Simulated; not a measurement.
**What DFT gives for NaCoO2**

```yaml
crystal:
  lattice:
    - [0.82411, -2.93875, 0.00000]
    - [4.82770, 2.93876, 0.00000]
    - [0.00000, -1.58493, 2.60834]
  atoms:
    - { symbol: Na, position: [0.00000, 0.00000, 0.00000] }
    - { symbol: Co, position: [0.50000, 0.50000, 0.50000] }
    - { symbol: O, position: [0.22200, 0.66600, 0.22200] }
    - { symbol: O, position: [0.77800, 0.33400, 0.77800] }
```

Single point with PBE, no spin polarisation. Cutoff 420 eV, PAW datasets, 10×10×10 Γ-centred k mesh, gaussian filling (width 0.11 eV).

Is the cell too large or too small?

The pressure is -9.2 GPa (compression positive), so with the atoms held at these fractions the cell would first shrink; the forces are large, so a full relaxation may end otherwise. The principal stresses -11.2, -11.2, -5.3 GPa differ, so its shape would change too.

What is the band gap?

The gap is 0.64 eV, indirect (the least direct gap found is 0.97 eV). A semilocal functional usually gives too small a gap.

Which atom feels the largest force, and which way?

The largest is on O3 (and as large on other atoms): 1.02 eV/Å, components (0.97, 0.27, 0.17). It makes 117° with the line to a nearest neighbour, Co2 at 1.97 Å.

Describe some of the short contacts.

Co–O at 1.97 Å: least valence density 0.62 e/Å³ and ELF 0.14 there. Na–O at 2.51 Å: least valence density 0.10 e/Å³ and ELF 0.02 there, a closed-shell (ionic or weak) contact. Both are smooth PAW fields, read partly inside the augmentation spheres.

Origin: a known structure type with other elements, at an estimated volume, so it need not be a known compound. Caveats: no spin polarisation, so a magnetic state may lie lower.

The run behind this (4 atoms in its input) took 59 s on one thread (processor not recorded). The program was a development build.
